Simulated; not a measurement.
The calculation used DFT PBE, scalar-relativistic, plane waves, PAW. Settings: cutoff 420 eV, Γ-centred meshes spaced at most about 0.3 Å⁻¹, and about 0.25 Å⁻¹ or finer for metals (2π included), Gaussian smearing. No spin polarisation.

All energies are static (0 K, no zero-point motion).

Question: Which of these relaxed structures of AlAsPd3 is the lowest in energy?
A.

Space group Pm-3m (No. 221). a = 4.635 Å, b = 4.635 Å, c = 4.635 Å, α = 90.00°, β = 90.00°, γ = 90.00°
```json
{"atom": "Al", "site": "1a", "symmetry": "m-3m", "x": "0.0000", "y": "0.0000", "z": "0.0000"}
{"atom": "As", "site": "1b", "symmetry": "m-3m", "x": "0.5000", "y": "0.5000", "z": "0.5000"}
{"atom": "Pd", "site": "3c", "symmetry": "4/mm.m", "x": "0.5000", "y": "0.5000", "z": "0.0000"}
```

B.

Space group P4/mmm (No. 123). a = 4.628 Å, b = 4.628 Å, c = 4.635 Å, α = 90.00°, β = 90.00°, γ = 90.00°
```
atom  site  symmetry       x       y       z
  Al    1c     4/mmm  0.5000  0.5000  0.0000
  As    1d     4/mmm  0.5000  0.5000  0.5000
  Pd    1a     4/mmm  0.0000  0.0000  0.0000
  Pd    2e      mmm. 0.5000  0.0000  0.5000
```

C.

Space group Pm-3m (No. 221). a = 4.565 Å, b = 4.565 Å, c = 4.565 Å, α = 90.00°, β = 90.00°, γ = 90.00°
```
atom  site  symmetry       x       y       z
  Al    1b      m-3m  0.5000  0.5000  0.5000
  As    1a      m-3m  0.0000  0.0000  0.0000
  Pd    3c    4/mm.m  0.0000  0.5000  0.5000
```

Answer: A. The next of these, C, lies 65 meV/atom higher. Forms: A antiperovskite type, Pm-3m; C antiperovskite type, Pm-3m; B P4/mmm. Counting Al or Pd atoms around As (for each partner element, those within 1.25 times its shortest distance or 1.15 times the sum of covalent radii, where it is the nearest in units of that sum or under 1.3; the shortest distance is added where it is long for a bond): A has As 6; C has As 12 from 3.2 Å; B has As 6. All come from invented guesses. Even the lowest of the cells shown lies +0.13 eV/atom against the elements.

Cells relaxed within their symmetry can be saddle points. Some structure types and database cells were kept out of the candidates from the start, so a known form may be missing.
